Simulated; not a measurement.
Energy ranking of Li2Hf2O structures

Computed with DFT PBE, scalar-relativistic, plane waves, PAW. Settings: cutoff 420 eV, Γ-centred meshes spaced at most about 0.3 Å⁻¹, and about 0.25 Å⁻¹ or finer for metals (2π included), Gaussian smearing. No spin polarisation.

The zero of energy is the elements' standard structures at the same level (O₂ as a molecule); no fitted shifts are applied.

These are static total energies at zero pressure. Only the structures computed here compete, so a lower one can exist. The k mesh leaves some 4 meV/atom of noise in the energy of each metallic cell. These runs have no spin–orbit coupling, which can matter for Hf.

Invented guesses were relaxed alike, and ends that match in structure were merged. ΔE counts from the first row. Coordination counts Hf or Li atoms around O (for each partner element, those within 1.25 times its shortest distance or 1.15 times the sum of covalent radii, where it is the nearest in units of that sum or under 1.3; a plus sign parts groups by distance over the sum of covalent radii; the shortest distance is added where it exceeds 1.18 times the sum of covalent radii). The ends were matched against large subsets of the Crystallography Open Database and the Materials Project, so a missing match doesn't prove that a structure is unreported.

```csv
#,reached from,type and space group,atoms,Å³/atom,coordination,ΔE (meV/atom),gap on mesh (eV),in databases
1,CdN2Cl2 type (Cmmm),Cmmm (No. 65),5,15.7,O 2+4,0,0.00,no match
2,EuMg2As2 type (P-3m1),P-3m1 (No. 164),5,16.5,O 6,54,0.00,no match
3,random cell,Cmmm (No. 65),5,18.9,O 4,296,0.00,no match
4,ZrCo2Si2 type (I4/mmm),I4/mmm (No. 139),5,14.6,O 8,623,0.00,no match
5,CeMg2Si2 type (P4/mmm),P4/mmm (No. 123),5,20.7,O 8 from 2.9 Å,1360,0.00,no match
6,BaNi2As2 type (I4/mmm),I4/mmm (No. 139),5,20.5,O 8 from 2.9 Å,1363,0.00,no match
7,random cell,P6/mmm (No. 191),5,22.2,O 6 from 2.6 Å,1836,0.00,no match
```

The lowest: Space group Cmmm (No. 65), orthorhombic, a = 6.995 Å, b = 7.627 Å, c = 2.937 Å. Li is surrounded by 2 O at 2.02 Å, 1 Li at 2.76 Å, 4 Hf at 2.90 Å, 2 Li at 2.94 Å and 4 Hf at 3.10 Å; around Hf lie 1 O at 2.09 Å, 4 Li at 2.90 Å, 2 Hf at 2.94 Å, 4 Li at 3.10 Å and 3 Hf at 3.45–3.52 Å; O is surrounded by 4 Li at 2.02 Å and 2 Hf at 2.09 Å. Its energy over the elements is −0.75 eV/atom. A negative formation energy is needed for stability but isn't enough: competing phases decide. An observed structure of this formula, if there is one, may be missing.

```xyz
5
Lattice="3.4973 -3.8134 0.0000 3.4973 3.8134 0.0000 0.0000 0.0000 2.9371" Properties=species:S:1:pos:R:3 pbc="T T T"
Li    1.3806    0.0000    1.4685
Li    5.6140    0.0000    1.4685
Hf    3.4973   -1.7262    0.0000
Hf    3.4973    1.7262    0.0000
O     0.0000    0.0000    0.0000
```

The second: Space group P-3m1 (No. 164), trigonal, a = 3.134 Å, c = 9.729 Å. Li is surrounded by 3 O at 1.94 Å, 3 Li at 2.29 Å, 6 Li at 3.13 Å and 3 Hf at 3.49 Å; Hf has 9 Hf at 2.97–3.13 Å and 3 Li at 3.49 Å; around O lie 6 Li at 1.94 Å. Counting Hf or Li atoms around O, the first has O 2+4 and the second has O 6. Cells relaxed within their symmetry can be saddle points.

```yaml
crystal:
  lattice:
    - [3.13381, 0.00000, 0.00000]
    - [-1.56690, 2.71396, 0.00000]
    - [0.00000, 0.00000, 9.72886]
  atoms:
    - { symbol: Li, position: [0.33333, 0.66667, 0.07228] }
    - { symbol: Li, position: [0.66667, 0.33333, 0.92772] }
    - { symbol: Hf, position: [0.33333, 0.66667, 0.62081] }
    - { symbol: Hf, position: [0.66667, 0.33333, 0.37919] }
    - { symbol: O, position: [0.00000, 0.00000, 0.00000] }
```

Some types were kept out of the candidates beforehand, so the set may lack a known form.
